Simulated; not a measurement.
Computed with DFT PBE, scalar-relativistic, plane waves, PAW. Settings: cutoff 420 eV, Γ-centred meshes spaced at most about 0.3 Å⁻¹, and about 0.25 Å⁻¹ or finer for metals (2π included), Gaussian smearing. No spin polarisation.

All energies are static (0 K, no zero-point motion).

Two relaxed structures of Lu₂Pd₂Pb:

A.

```cif
data_structure
_symmetry_space_group_name_H-M 'I4/mmm'
_symmetry_Int_Tables_number 139
_cell_length_a 3.6873
_cell_length_b 3.6873
_cell_length_c 16.0621
_cell_angle_alpha 90.000
_cell_angle_beta 90.000
_cell_angle_gamma 90.000
_cell_volume 218.38
loop_
_atom_site_label
_atom_site_type_symbol
_atom_site_symmetry_multiplicity
_atom_site_Wyckoff_symbol
_atom_site_fract_x
_atom_site_fract_y
_atom_site_fract_z
_atom_site_occupancy
Lu1 Lu 4 e 0.50000 0.50000 0.12402 1
Pd1 Pd 4 e 0.00000 0.00000 0.20022 1
Pb1 Pb 2 a 0.00000 0.00000 0.00000 1
```

B.

```cif
data_structure
_symmetry_space_group_name_H-M 'P4/mbm'
_symmetry_Int_Tables_number 127
_cell_length_a 7.8166
_cell_length_b 7.8166
_cell_length_c 3.5852
_cell_angle_alpha 90.000
_cell_angle_beta 90.000
_cell_angle_gamma 90.000
_cell_volume 219.06
loop_
_atom_site_label
_atom_site_type_symbol
_atom_site_symmetry_multiplicity
_atom_site_Wyckoff_symbol
_atom_site_fract_x
_atom_site_fract_y
_atom_site_fract_z
_atom_site_occupancy
Lu1 Lu 4 h 0.16877 0.66877 0.50000 1
Pd1 Pd 4 g 0.37365 0.87365 0.00000 1
Pb1 Pb 2 a 0.00000 0.00000 0.00000 1
```

Task: Which form is favoured at zero pressure, and by what margin per atom?

Result: B is lower, by 85 meV/atom. A has space group I4/mmm (No. 139), 21.8 Å³/atom and no gap on its mesh; B has space group P4/mbm (No. 127), 21.9 Å³/atom and no gap. Counting all near atoms (those within 1.25 times the shortest distance at each site; a plus sign parts nearer from farther groups), A has Lu 5+4, Pd 10, Pb 10+4 and B has Lu 6+6, Pd 9, Pb 4+10. Origin: A, invented; B, reached from a Materials Project cell, among other starts.

These runs have no spin–orbit coupling, which can matter for Pb. Cells relaxed within their symmetry can be saddle points.
